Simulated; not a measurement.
Formation energy of LaSe

```yaml
crystal:
  lattice:
    - [0.00000, 3.05353, 3.05353]
    - [3.05353, 0.00000, 3.05353]
    - [3.05353, 3.05353, 0.00000]
  atoms:
    - { symbol: La, position: [0.00000, 0.00000, 0.00000] }
    - { symbol: Se, position: [0.50000, 0.50000, 0.50000] }
```

The cell comes from a relaxation on PAW files under the same functional, begun from a database entry that needn't be the ground state.

Computed with an electronic-structure code; functional PBE, scalar-relativistic. Settings: a Γ-centred 8×8×8 k mesh, Fermi–Dirac smearing of 0.02 eV, no spin polarisation. Methods: LAPW: all electrons, basis error target 0.5 meV/atom; PAW: frozen-core files, cutoff 420 eV.

The elements are taken as La dhcp, Se trigonal Se, each relaxed on PAW files under the same functional and computed by the same method as the compound; zero-point and thermal terms are left out. PBE lacks dispersion, which leaves layered or molecular solids underbound, be they references or the compound itself.

Spin–orbit coupling is left out, which matters for the heavy atoms.

(1) Give the formation energy by each method, with the residual pressure at this cell and the LAPW gap.

(2) Give the LAPW value for one formula unit in kJ/mol.

Answers

(1) 

| method | ΔE(formation) (eV/atom) | P at this cell (GPa) | gap (eV) |
| --- | --- | --- | --- |
| LAPW | -1.988 | 0.02 | 0.00 |
| PAW | -1.990 | 0.00 | – |

(2) -1.988 eV/atom × 2 atoms × 96.485 kJ/(mol·eV) = -383.6 kJ/mol, at zero temperature and without zero-point motion.

Of two timed runs behind this (inputs of 2 atoms), the shorter took 3.3 s of wall time and the longer 12 s, on one thread of AMD EPYC 9R14 (Zen 4). Launch command: `dft run input.yaml --threads 1 --pin off --max-ram 2048MiB --backend cpu --events-out ev --progress --plain --runs-dir out`. The hosts were shared, and the program was a development build.
